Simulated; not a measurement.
## Equilibrium volume of In by functional

```
In
1.0
     0.00000    2.39561    2.39561
     2.39561    0.00000    2.39561
     2.39561    2.39561    0.00000
In
1
Cartesian
  0.0000 0.0000 0.0000
```

The structure comes from a relaxation in the same program, started in the fcc type, and has space group Fm-3m. Whether it is a known phase or the ground state wasn't checked.

No spin–orbit coupling, which matters for the heavy atoms here.

All-electron LAPW, scalar-relativistic.

Settings: a Γ-centred 15×15×15 k mesh, Fermi–Dirac smearing of 0.05 eV, basis error target 0.5 meV/atom, no spin polarisation.

With PBE, a Birch–Murnaghan fit over five volumes gives V0 = 27.50 Å³/atom, B0 = 34.2 GPa and B0′ = 4.85. At the listed cell (27.50 Å³/atom) the functionals give these pressures:

```json
{"functional": "PBE", "P (GPa)": "0.01"}
{"functional": "LDA", "P (GPa)": "-4.08"}
{"functional": "PBEsol", "P (GPa)": "-2.68"}
{"functional": "r²SCAN", "P (GPa)": "-1.73"}
```

Taking the stiffness at this cell, B = B0 + B0′P = 34.2 GPa, to hold for all functionals, estimate each one's zero-pressure volume for this shape.

Murnaghan's form from the cell, V0 = V (1 − B0′P/B)^(−1/B0′), gives PBEsol 25.73, r²SCAN 26.28 Å³/atom, against 27.50 for PBE; in length, PBEsol -2.2 %, r²SCAN -1.5 % from PBE. Each functional's own stiffness differs, by 20 to 30 % at times, and the shifts of volume are uncertain by as much. LDA lies too far from zero pressure for this estimate.

Time and hardware: 8 timed runs behind this took 3.7 to 10 s of wall time each (median 7.4 s), on one thread of Arm Neoverse V1 (where recorded). Launch command of the longest: `dft run input.yaml --threads 1 --pin off --max-ram 2048MiB --backend cpu --events-out ev --progress --plain --runs-dir out`. Some hosts were shared with other jobs. The program was a development build.
